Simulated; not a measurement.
The elements of this relaxed trial crystal are hidden behind letters.

```
lattice vectors (Å)
   2.1395    1.2352    4.3578
  -2.1395    1.2352    4.3578
   0.0000   -2.4704    4.3578
fractional positions
X 0.0000 0.0000 0.0000
X 0.4061 0.4061 0.4061
X 0.5939 0.5939 0.5939
Z 0.7870 0.7870 0.7870
Z 0.2130 0.2130 0.2130
```

All numbers below come from DFT PBE, scalar-relativistic, plane waves, PAW. Cutoff 420 eV, Γ-centred 12×12×12 mesh (5-atom cell), Gaussian smearing of 0.10 eV, collinear spin.

* Space group: R-3m (No. 166)
* Conventional cell: a = 4.279 Å, c = 13.073 Å
* Volume per atom: 13.82 Å³
* Density: 13.40 g/cm³
* Formation energy: −0.10 eV/atom
* Gap on the 12×12×12 mesh of the 5-atom cell: 0 eV (a metal)
* Net moment per atom: 1.89 μB

Energies are uncorrected and count from the elements' standard states at the same level.

Task: X is a d-block element of period 4 and Z is a d-block element of period 6. Which elements are they?

Result: X = Fe, Z = Pt, so the formula is Fe3Pt2. Density times volume gives a mean mass of 13.40 × 13.82/1.6605 = 111.5 u per atom, and this set has 111.5 u. Around Fe on a site of symmetry -3m lie 6 Fe at 2.65 Å and 8 Pt at 2.79–2.93 Å; Fe on a site of symmetry 3m is surrounded by 1 Fe at 2.45 Å, 4 Pt at 2.52–2.55 Å, 3 Fe at 2.65 Å, 3 Pt at 3.08 Å and 3 Fe at 3.12 Å; Pt is surrounded by 4 Fe at 2.52–2.55 Å, 3 Pt at 2.75 Å and 7 Fe at 2.79–3.08 Å. Other sets within the hints have nearly the same mass, so mass alone doesn't settle it; this one was computed.

Spin–orbit coupling, which can matter for Pt, is left out. The magnetic state reached may not be the lowest. A later test with randomly moved atoms came back to the same energy, though modes that don't fit the test's cell weren't probed.

Wall time of the runs with 5 atoms in the input, where recorded: PBE single point, 1.7 s; PBE cell relaxation (2 runs), 7.2 to 28 s each. They ran on 4 threads of AMD EPYC 9R45 (Zen 5). Launch command: `dft run input.yaml --threads 4 --pin off --max-ram 8192MiB --backend cpu --events-out ev --progress --plain --runs-dir out`. This isn't a like-for-like benchmark. The hosts were shared, so the times are rough. The program was a development build.
